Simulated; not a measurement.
The calculation used an electronic-structure code, DFT PBE, scalar-relativistic, plane waves, PAW. All cells share a 420 eV cutoff and Γ-centred k meshes spaced at most about 0.3 Å⁻¹ (about 0.25 or finer for metals, 2π included). No spin polarisation in the final relaxations.

Temperature and zero-point effects are left out.

Compare these two cells of ZrS2, each relaxed at this level.

A.

```cif
data_structure
_symmetry_space_group_name_H-M 'Pmc2_1'
_symmetry_Int_Tables_number 26
_cell_length_a 3.7769
_cell_length_b 4.9352
_cell_length_c 6.3998
_cell_angle_alpha 90.000
_cell_angle_beta 90.000
_cell_angle_gamma 90.000
_cell_volume 119.29
loop_
_atom_site_label
_atom_site_type_symbol
_atom_site_symmetry_multiplicity
_atom_site_Wyckoff_symbol
_atom_site_fract_x
_atom_site_fract_y
_atom_site_fract_z
_atom_site_occupancy
Zr1 Zr 2 b 0.50000 0.36070 0.14790 1
S1 S 2 b 0.50000 0.12024 0.49711 1
S2 S 2 a 0.00000 0.61730 0.35499 1
```

B.

```cif
data_structure
_symmetry_space_group_name_H-M 'P-6m2'
_symmetry_Int_Tables_number 187
_cell_length_a 4.2754
_cell_length_b 4.2754
_cell_length_c 3.6090
_cell_angle_alpha 90.000
_cell_angle_beta 90.000
_cell_angle_gamma 120.000
_cell_volume 57.13
loop_
_atom_site_label
_atom_site_type_symbol
_atom_site_symmetry_multiplicity
_atom_site_Wyckoff_symbol
_atom_site_fract_x
_atom_site_fract_y
_atom_site_fract_z
_atom_site_occupancy
Zr1 Zr 1 f 0.66667 0.33333 0.50000 1
S1 S 1 b 0.00000 0.00000 0.50000 1
S2 S 1 c 0.33333 0.66667 0.00000 1
```

**Question.** Which would you expect to be lower, and how large is the difference?

**Answer.** A is lower, by 278 meV/atom. A has space group Pmc2_1 (No. 26), 19.9 Å³/atom and no gap on its mesh; B has space group P-6m2 (No. 187), 19.0 Å³/atom and no gap. Counting S atoms around Zr (those within 1.25 times the shortest such distance or 1.15 times the sum of covalent radii; a plus sign parts nearer from farther groups), A has Zr 7 and B has Zr 3+6. The lower one is the more open, so pressure narrows the difference. In A, Zr is surrounded by 7 S at 2.53–2.74 Å; S on its first site has 2 Zr at 2.53–2.56 Å and 1 Zr at 2.74 Å; around S on its second site lie 4 Zr at 2.63–2.66 Å. In B, Zr has 3 S at 2.47 Å and 6 S at 3.06 Å; S on its first site has 3 Zr at 2.47 Å and 6 S at 3.06 Å; around S on its second site lie 6 S at 3.06 Å, 6 Zr at 3.06 Å and 2 S at 3.61 Å. Both come from invented guesses. The part of the Crystallography Open Database at hand lists ZrS2 in space group No. 164, which no cell shown has.

The zero gap of Pmc2_1, P-6m2 may come from the functional, which often closes small gaps. Cells relaxed within their symmetry can be saddle points. The Pmc2_1 cell of ZrS2 came from shaking the P-6m2 one.

Run times: of two of the runs behind this (PBE cell relaxation; inputs of 3 to 6 atoms), the shorter took 21 s of wall time and the longer 74 s, on one thread of Intel Xeon 6975P-C (Granite Rapids). Launch command: `dft run input.yaml --threads 1 --pin off --max-ram 2048MiB --backend cpu --events-out ev --progress --plain --runs-dir out`. The hosts were shared with other jobs. The program was a development build.
